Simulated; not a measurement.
Computed with DFT PBE, scalar-relativistic, plane waves, PAW. Settings: cutoff 420 eV, Γ-centred meshes spaced at most about 0.3 Å⁻¹, and about 0.25 Å⁻¹ or finer for metals (2π included), Gaussian smearing. Spin is collinear.

These are static total energies at zero pressure.

Compare these two cells of Co3Si4Ru, each relaxed at this level.

A. (parallel moments up to 0.4 μB)

```
Si Ru Co
1.0
     5.55898    0.00000    0.00000
     0.00000    5.55898    0.00000
     0.00000    0.00000    2.92887
Si Ru Co
4 1 3
Direct
  0.25919 0.25919 0.50000
  0.25919 0.74081 0.50000
  0.74081 0.25919 0.50000
  0.74081 0.74081 0.50000
  0.00000 0.00000 0.00000
  0.00000 0.50000 0.00000
  0.50000 0.00000 0.00000
  0.50000 0.50000 0.00000
```

B. (parallel moments up to 0.5 μB)

```
Si Co Ru
1.0
     4.02101    0.00000    0.00000
     0.00000    4.02101    0.00000
     0.00000    0.00000    5.62074
Si Co Ru
4 3 1
Direct
  0.00000 0.50000 0.23902
  0.00000 0.50000 0.76099
  0.50000 0.00000 0.23902
  0.50000 0.00000 0.76099
  0.00000 0.00000 0.00000
  0.50000 0.50000 0.00000
  0.50000 0.50000 0.50000
  0.00000 0.00000 0.50000
```

**Question.** Which arrangement of the elements on these sites is preferred, and by what margin?

**Answer.** A is lower, by 20 meV/atom. The two share one framework of sites and differ in which element sits where. A has space group P4/mmm (No. 123), 11.3 Å³/atom and no gap on its mesh; B has space group P4/mmm (No. 123), 11.4 Å³/atom and no gap. Counting Si atoms around Co and Ru (those within 1.25 times the shortest such distance or 1.15 times the sum of covalent radii, 1.27 where that leaves under three), A and B both have Co 8, Ru 8. Both come from invented guesses. The lowest form computed isn't among them: it has space group P4/mmm (No. 123), 11.3 Å³/atom and lies 11 meV/atom below the best shown.

The k mesh leaves some 4 meV/atom of noise in the energy of each metallic cell. Another magnetic order may lie lower.
